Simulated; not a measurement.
The guess for NbHg₃Sb₄ was made by a generator: random cell by space group and Wyckoff sites (P4/mmm, No. 123). The dimensions are guesses.

Space group P4/mmm (No. 123). a = 6.135 Å, b = 6.135 Å, c = 5.635 Å, α = 90.00°, β = 90.00°, γ = 90.00°
```csv
atom,site,symmetry,x,y,z
Nb,1a,4/mmm,0.0000,0.0000,0.0000
Hg,2f,mmm.,0.0000,0.5000,0.0000
Hg,1d,4/mmm,0.5000,0.5000,0.5000
Sb,4k,m.2m,0.7530,0.7530,0.5000
```

The calculation used DFT PBE, scalar-relativistic, plane waves, PAW. Cutoff 420 eV, Gaussian smearing, Γ-centred meshes. Cell and atoms relax first on a coarse mesh, the cell is then made exact in the group found at 0.06 to 0.08 Å, and last on a converged mesh; the steps can't lower the symmetry of their start. No spin polarisation.

A guess keeps its type if space group and coordination stay and the shape of the cell changes little (axis ratios within about 15 %, angles within 6°); the volume may change.

Question: Will the relaxed cell still be of the starting type?

Answer: It doesn't keep its type. The symmetry stays P4/mmm (No. 123). The volume per atom grows by 14.4 %, from 26.5 to 30.3 Å³. The shortest distance goes from 2.20 Å (Hg–Sb) to 2.87 Å (Nb–Sb). The ratio c/a of the conventional cell changes by a factor of 0.46. Counting neighbours within 15 % of an atom's shortest distance, the start has Hg 2/4, Nb 4, Sb 1 and the end Hg 6/10, Nb 8, Sb 4. In detail, at the end Nb has 8 Sb at 2.87 Å, 2 Nb at 3.53 Å and 4 Hg at 4.14 Å; around Hg on a site of symmetry mmm lie 8 Sb at 3.49 Å, 2 Hg at 3.53 Å, 2 Nb at 4.14 Å and 4 Hg at 4.51 Å; Sb has 2 Nb at 2.87 Å, 2 Sb at 3.20 Å, 5 Hg at 3.49–3.60 Å and 2 Sb at 3.53 Å; 1 more site not described.

```cif
data_structure
_symmetry_space_group_name_H-M 'P4/mmm'
_symmetry_Int_Tables_number 123
_cell_length_a 8.2897
_cell_length_b 8.2897
_cell_length_c 3.5324
_cell_angle_alpha 90.000
_cell_angle_beta 90.000
_cell_angle_gamma 90.000
_cell_volume 242.74
loop_
_atom_site_label
_atom_site_type_symbol
_atom_site_symmetry_multiplicity
_atom_site_Wyckoff_symbol
_atom_site_fract_x
_atom_site_fract_y
_atom_site_fract_z
_atom_site_occupancy
Nb1 Nb 1 a 0.00000 0.00000 0.00000 1
Hg1 Hg 2 f 0.00000 0.50000 0.00000 1
Hg2 Hg 1 d 0.50000 0.50000 0.50000 1
Sb1 Sb 4 k 0.80694 0.80694 0.50000 1
```

The last run used a 4×4×10 mesh (in the run's order of axes) for its 8-atom cell and Gaussian smearing of 0.10 eV. Spin–orbit coupling, which can matter for Hg and Sb, is left out. A structure relaxed within its symmetry needn't be a true minimum.

In counts of neighbours, a slash parts the counts of unlike sites.

Wall time of the runs with 8 atoms in the input, where recorded: PBE single point, 50 s; PBE cell relaxation (3 runs), 1.9 to 6.8 min each. They ran on one thread of Arm Neoverse V1. Launch command: `dft run input.yaml --threads 1 --pin off --max-ram 2560MiB --backend cpu --events-out ev --progress --plain --runs-dir out`. Each time covers all that its run computed. The hosts were shared, so the times are rough. The program was a development build.
